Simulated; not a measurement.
# TiP (F-43m): convergence with wavefunction cutoff

Aim: find how far wavefunction cutoff must go before the results for TiP settle, at LDA. This setting moves, with any that are tied to it; all else stays.

Program: an electronic-structure code. These are calculated values, not measurements. Logs are shortened: lines on timing, memory, paths and dates and some standing lists are left out, and cuts for length are marked.

**1. Starting point**

It takes space group F-43m (No. 216, cubic). The conventional cell has a = 5.551 Å, b = 5.551 Å, c = 5.551 Å, α = 90.00°, β = 90.00°, γ = 90.00°. Ti (site symmetry -43m) is surrounded by 4 P at 2.40 Å. P (site symmetry -43m) is surrounded by 4 Ti at 2.40 Å.

The cell was built by a generator and needn't be a form met in nature.

**2. With wavefunction cutoff 200 eV**

input.yaml reads:

```yaml
crystal:
  lattice:
    - [0.0, 2.7753, 2.7753]
    - [2.7753, 0.0, 2.7753]
    - [2.7753, 2.7753, 0.0]
  atoms:
    - { symbol: Ti, position: [0.5, 0.5, 0.5] }
    - { symbol: P, position: [0.25, 0.25, 0.25] }
hamiltonian:
  xc: lda
  pseudopotentials: { kind: paw }
kpoints:
  mp_grid: { grid: [7, 7, 7] }
scf:
  occupations: { method: cold, width: 0.1 }
output:
  forces: true
  stress: true
  eigenvalues: true
basis:
  ecutwfc: "200 eV"
```

Potentials or basis: built-in PAW.

The run is started by

```console
> dft run input.yaml --threads 2 --pin off --max-ram 5632MiB --backend cpu --events-out ev --progress --plain --runs-dir out
```

Standard output:

```text
Warning: basis.ecutwfc = 200 eV is below the records' recommended 420 eV, and the density's cutoff is lower with it unless basis.ecutrho_ratio is high enough to keep the records' density cutoff: compare with a run at a higher cutoff
Warning: RAYON_NUM_THREADS=2 ignored (pool sized by the plan → 2); use --threads N
Engine: dft, aarch64-unknown-linux-gnu
Pseudopotentials: kind: paw
Pseudopotential: Ti, paw, valence charge 12, recommended cutoff 420 eV (normal), Ti.paw
Pseudopotential: P, paw, valence charge 5, recommended cutoff 420 eV (normal), P.paw
Functional definition: SPW92
  exchange = slater_x
  correlation = pw_c
Crystal: 2 atoms, lattice volume = 42.752 Å³
Basis set: ecut = 200 eV, 283 PW (Γ)
Bands: 13, of which v1, the nominal top of the filled ones, is band 9 counted from 1 (8 counted from 0)
Symmetry: 24 space group operations
Space group: F-43m (ITA 216), of the structure as read, at distance tolerance 3.5e-5 Å
k-points: 20 of 343 (time reversal used)
Non-local potential: Ti, projectors of the file, l = 0: 3, l = 1: 2, l = 2: 3, l = 3: 1
Non-local potential: P, projectors of the file, l = 0: 2, l = 1: 2, l = 2: 2
PAW form: soft (Blöchl's): semilocal exchange-correlation on the pseudo side does not see the compensation charge
PAW frozen core: Ti, regenerated for the run's functional, and the local potential with it (the file was generated under x = pbe(κ = 0.804, μ = 0.2195149727645171), c = pbe(β = 0.06672455060314922))
PAW frozen core: P, regenerated for the run's functional, and the local potential with it (the file was generated under x = pbe(κ = 0.804, μ = 0.2195149727645171), c = pbe(β = 0.06672455060314922))
PAW one-centre angular grid: Ti, 590 points (default); XC on 64 Gauss nodes
PAW one-centre angular grid: P, 110 points (default); XC on 64 Gauss nodes
Initial density: superposition of atomic densities (neutral atoms: chi_scale 0, normalization atom), corrected by the library's trained network
Initial wavefunctions: pseudopotential atomic-orbital guess
Functional: x = slater, c = lda
SCF iter   1: F=—  HF=-3171.731130 eV  |F-HF|=—  |Δ(HF+E_count)|=         —  Δρ=6.66e-2  dr2=1.32e0  ethr=1.77e-3  ⟨swp⟩=4.9  Hψ=1399  notcnv=0
preconditioner: auto → Kerker (q_TF=auto, 2.340 Å⁻¹)  [metal: Δε(μ)=0.055 eV  Ē_g=6.368 eV  σ=0.100 eV  W_gap=0.37  n_scr=14 (ndim 8)  ℏωp=17.0 eV  f_vac=0.000  D(μ)=3.91/eV (n_scr^D=58)]
SCF iter   2: F=—  HF=-3171.184969 eV  |F-HF|=—  |Δ(HF+E_count)|=   5.46e-1  S|Δr|=    0.00e0  Δρ=2.98e-2  dr2=2.58e-1  ethr=1.77e-3  ⟨swp⟩=2.0  Hψ=675  notcnv=0  defer=5
SCF iter   3: F=—  HF=-3171.068964 eV  |F-HF|=—  |Δ(HF+E_count)|=   1.16e-1  S|Δr|=    0.00e0  Δρ=3.32e-3  dr2=5.75e-3  ethr=1.51e-3  ⟨swp⟩=2.0  Hψ=511  notcnv=0  defer=5
SCF iter   4: F=—  HF=-3171.068614 eV  |F-HF|=—  |Δ(HF+E_count)|=   3.50e-4  S|Δr|=    0.00e0  Δρ=4.16e-4  dr2=3.16e-5  ethr=3.38e-5  ⟨swp⟩=2.1  Hψ=364  notcnv=0  defer=5
SCF iter   5: F=—  HF=-3171.068612 eV  |F-HF|=—  |Δ(HF+E_count)|=   1.79e-6  S|Δr|=    0.00e0  Δρ=1.08e-4  dr2=4.73e-6  ethr=1.86e-7  ⟨swp⟩=2.9  Hψ=453  notcnv=0  defer=4
SCF iter   6: F=—  HF=-3171.068613 eV  |F-HF|=—  |Δ(HF+E_count)|=   5.49e-7  S|Δr|=    0.00e0  Δρ=2.93e-5  dr2=4.13e-7  ethr=2.78e-8  ⟨swp⟩=1.6  Hψ=270  notcnv=0  defer=4
SCF iter   7: F=-3171.068613 eV  HF=-3171.068613 eV  |F-HF|=2.86e-8  |Δ(HF+E_count)|=   8.54e-8  S|Δr|=    0.00e0  Δρ=8.25e-6  dr2=5.29e-8  ethr=5.88e-10  ⟨swp⟩=6.2  Hψ=1133  notcnv=0
SCF 1 converged in 7 iterations: F = -3171.068613 eV  dr2 = 5.29e-8
SCF converged after 7 iterations
Stability not checked: this state was not tested for a lower state beside it, because cold or Methfessel-Paxton smearing, or corrected tetrahedra, fill the levels in a way that the test cannot read (fill_not_monotonic; see scf.lower_state_search)
Free energy (F): -3171.068613 eV
Harris-Foulkes:  -3171.068613 eV  (|F-HF|=2.86e-8)
Internal energy: -3171.060869 eV  (E = F + TS)
E sigma→0 (E₀):  -3171.066032 eV
Entropy (-TS):   -0.007744 eV (-3.872 meV/atom)
Fermi energy:    7.728188 eV
--- Per-component energies (eV) ---
  E_band       = -230.188723
  E_kinetic    = 350.592749
  E_local      = -1222.386243  (includes V_loc(G=0)·N_el)
  E_nonlocal   = 44.833884
  E_hartree    = 483.622017
  E_xc         = -159.100559
  E_vxc        = -184.211320  (∫ρ·V_xc dr)
  E_paw        = -1539.176690  (= ΣΔE_a)
  E_vpaw       = -186.272650  (= ΣTr[D̂ρ^β])
  E_aug_tail   = 0.002655  (compensation charges beyond the density's cutoff)
  E_ewald      = -1129.891983
  E_core_change = 0.443302  (= ΣΔE_core)
  E_smearing   = -0.007744  (= −TS)
  E_closure    = 0.000000  (closes the sum)
  Σ components = -3171.068613   (vs F -3171.068613, Δ=0.00e0)
--- Forces (eV/Å), atoms counted from 1 ---
  atom   1  Ti    -0.00000000     0.00000000    -0.00000000
  atom   2  P     -0.00000000     0.00000000    -0.00000000
  max |Σ_I F_I| component: 3.98e-16 eV/Å
--- Stress (GPa, compression-positive) ---
       -5.440716      -0.000000      -0.000000
       -0.000000      -5.440716       0.000000
       -0.000000       0.000000      -5.440716
  P = ⅓ Tr σ = -5.4407 GPa (-54.407 kbar)
--- Band table (eV; the first three rows and the last of 20) ---
  k-point 0: bands = ["-50.9939", "-26.8539", "-26.8539", "-26.8539", "-3.1621", "5.0391", "5.0391", "5.0391", "8.0167", "8.0167", "11.4414", "12.5565", "12.5565"]
  k-point 1: bands = ["-50.9920", "-26.8201", "-26.7444", "-26.7444", "-2.9311", "4.6966", "5.1373", "5.1373", "8.1700", "8.1700", "11.2235", "12.3721", "12.3721"]
  k-point 2: bands = ["-50.9926", "-26.8917", "-26.8917", "-26.8719", "-2.4950", "4.0635", "5.2057", "5.2057", "8.0182", "8.0182", "9.7939", "11.5077", "11.5077"]
  k-point 19: bands = ["-50.9886", "-26.7583", "-26.7512", "-26.7226", "-1.6003", "4.1545", "4.6726", "5.7542", "7.2655", "8.2861", "8.8580", "9.6408", "10.3563"]
```

Run time: 0.5 s. Hardware: 2 threads of Arm Neoverse V1, shared host; peak memory 0.25 GiB.

Results:

```yaml
Free_energy: -3171.0686 eV
Pressure: -5.4 GPa
Band_gap_on_the_k_mesh: none (metal or under the smearing width)
```

**3. With wavefunction cutoff 250 eV**

Edit input.yaml of step 2 so:

```diff
@@ -20,2 +20,2 @@
 basis:
-  ecutwfc: "200 eV"
+  ecutwfc: "250 eV"
```

Potentials or basis: built-in PAW.

The run is started by

```console
> dft run input.yaml --threads 2 --pin off --max-ram 5632MiB --backend cpu --events-out ev --progress --plain --runs-dir out
```

It took 0.6 s on 2 threads of Arm Neoverse V1, shared host; peak memory 0.26 GiB.

What came out:

```yaml
Free_energy: -3175.8469 eV
Pressure: -5.7 GPa
Band_gap_on_the_k_mesh: none (metal or under the smearing width)
```

**4. With wavefunction cutoff 300 eV**

Edit input.yaml of step 3 so:

```diff
@@ -20,2 +20,2 @@
 basis:
-  ecutwfc: "250 eV"
+  ecutwfc: "300 eV"
```

The run is started by

```console
> dft run input.yaml --threads 2 --pin off --max-ram 5632MiB --backend cpu --events-out ev --progress --plain --runs-dir out
```

It took 0.62 s on 2 threads of Arm Neoverse V1, shared host; peak memory 0.26 GiB.

Results:

- Free energy: -3176.9505 eV
- Pressure: -4.9 GPa
- Band gap on the k mesh: none (metal or under the smearing width)

**5. With wavefunction cutoff 350 eV**

Edit input.yaml of step 4 so:

```diff
@@ -20,2 +20,2 @@
 basis:
-  ecutwfc: "300 eV"
+  ecutwfc: "350 eV"
```

The run is started by

```console
> dft run input.yaml --threads 2 --pin off --max-ram 5632MiB --backend cpu --events-out ev --progress --plain --runs-dir out
```

It took 0.63 s on 2 threads of Arm Neoverse V1, shared host; peak memory 0.27 GiB.

Results:

```yaml
Free_energy: -3177.1299 eV
Pressure: -5.2 GPa
Band_gap_on_the_k_mesh: none (metal or under the smearing width)
```

**6. With wavefunction cutoff 400 eV**

Edit input.yaml of step 5 so:

```diff
@@ -20,2 +20,2 @@
 basis:
-  ecutwfc: "350 eV"
+  ecutwfc: "400 eV"
```

Potentials or basis: built-in PAW.

The run is started by

```console
> dft run input.yaml --threads 2 --pin off --max-ram 5632MiB --backend cpu --events-out ev --progress --plain --runs-dir out
```

It took 0.78 s on 2 threads of Arm Neoverse V1, shared host; peak memory 0.27 GiB.

Results (log left out):

```
Free energy            : -3177.1510 eV
Pressure               : -5.2 GPa
Band gap on the k mesh : none (metal or under the smearing width)
```

**7. With wavefunction cutoff 450 eV**

Edit input.yaml of step 6 so:

```diff
@@ -20,2 +20,2 @@
 basis:
-  ecutwfc: "400 eV"
+  ecutwfc: "450 eV"
```

The run is started by

```console
> dft run input.yaml --threads 2 --pin off --max-ram 5632MiB --backend cpu --events-out ev --progress --plain --runs-dir out
```

It took 0.84 s on 2 threads of Arm Neoverse V1, shared host; peak memory 0.28 GiB.

Results (log left out):

| Item | Value |
| --- | --- |
| Free energy | -3177.1527 eV |
| Pressure | -5.2 GPa |
| Band gap on the k mesh | none (metal or under the smearing width) |

**8. With wavefunction cutoff 500 eV**

Edit input.yaml of step 7 so:

```diff
@@ -20,2 +20,2 @@
 basis:
-  ecutwfc: "450 eV"
+  ecutwfc: "500 eV"
```

The run is started by

```console
> dft run input.yaml --threads 2 --pin off --max-ram 5632MiB --backend cpu --events-out ev --progress --plain --runs-dir out
```

Wall time 0.9 s (2 threads of Arm Neoverse V1, shared host); peak memory 0.29 GiB.

Results (log left out):

```
Free energy            : -3177.1531 eV
Pressure               : -5.2 GPa
Band gap on the k mesh : none (metal or under the smearing width)
```

**9. With wavefunction cutoff 600 eV**

Edit input.yaml of step 8 so:

```diff
@@ -20,2 +20,2 @@
 basis:
-  ecutwfc: "500 eV"
+  ecutwfc: "600 eV"
```

Potentials or basis: built-in PAW.

The run is started by

```console
> dft run input.yaml --threads 2 --pin off --max-ram 5632MiB --backend cpu --events-out ev --progress --plain --runs-dir out
```

It took 1.2 s on 2 threads of Arm Neoverse V1, shared host; peak memory 0.3 GiB.

It converged, with:

| Item | Value |
| --- | --- |
| Free energy | -3177.1538 eV |
| Pressure | -5.2 GPa |
| Band gap on the k mesh | none (metal or under the smearing width) |

**10. With wavefunction cutoff 800 eV**

Edit input.yaml of step 9 so:

```diff
@@ -20,2 +20,2 @@
 basis:
-  ecutwfc: "600 eV"
+  ecutwfc: "800 eV"
```

The run is started by

```console
> dft run input.yaml --threads 2 --pin off --max-ram 5632MiB --backend cpu --events-out ev --progress --plain --runs-dir out
```

It took 1.6 s on 2 threads of Arm Neoverse V1, shared host; peak memory 0.34 GiB.

It converged, with:

```
Free energy            : -3177.1542 eV
Pressure               : -5.2 GPa
Band gap on the k mesh : none (metal or under the smearing width)
```

**11. Summary**

| wavefunction cutoff | energy less the tightest run, at zero smearing (meV/atom) | pressure (GPa) | SCF cycles | CPU time (s) | peak memory (GiB) |
| --- | --- | --- | --- | --- | --- |
| 200 eV | 3042.91 | -5.44 | 7 | 0.84 | 0.25 |
| 250 eV | 653.56 | -5.72 | 7 | 1 | 0.26 |
| 300 eV | 101.83 | -4.88 | 6 | 1.1 | 0.26 |
| 350 eV | 12.11 | -5.18 | 6 | 1.1 | 0.27 |
| 400 eV | 1.57 | -5.17 | 6 | 1.4 | 0.27 |
| 450 eV | 0.75 | -5.17 | 6 | 1.5 | 0.28 |
| 500 eV | 0.51 | -5.17 | 6 | 1.6 | 0.29 |
| 600 eV | 0.18 | -5.18 | 6 | 2.2 | 0.3 |
| 800 eV | 0.00 | -5.18 | 6 | 3 | 0.34 |

Against the tightest run, the energy stays within 1 meV/atom from 450 eV on; the pressure stays within 0.1 GPa from 350 eV on. The tightest run that finished is the yardstick and may itself not be fully converged.

Caveats: the PAW data sets come from PBE, with cores solved anew for the run's functional, which leaves a small shift of forces and pressure.
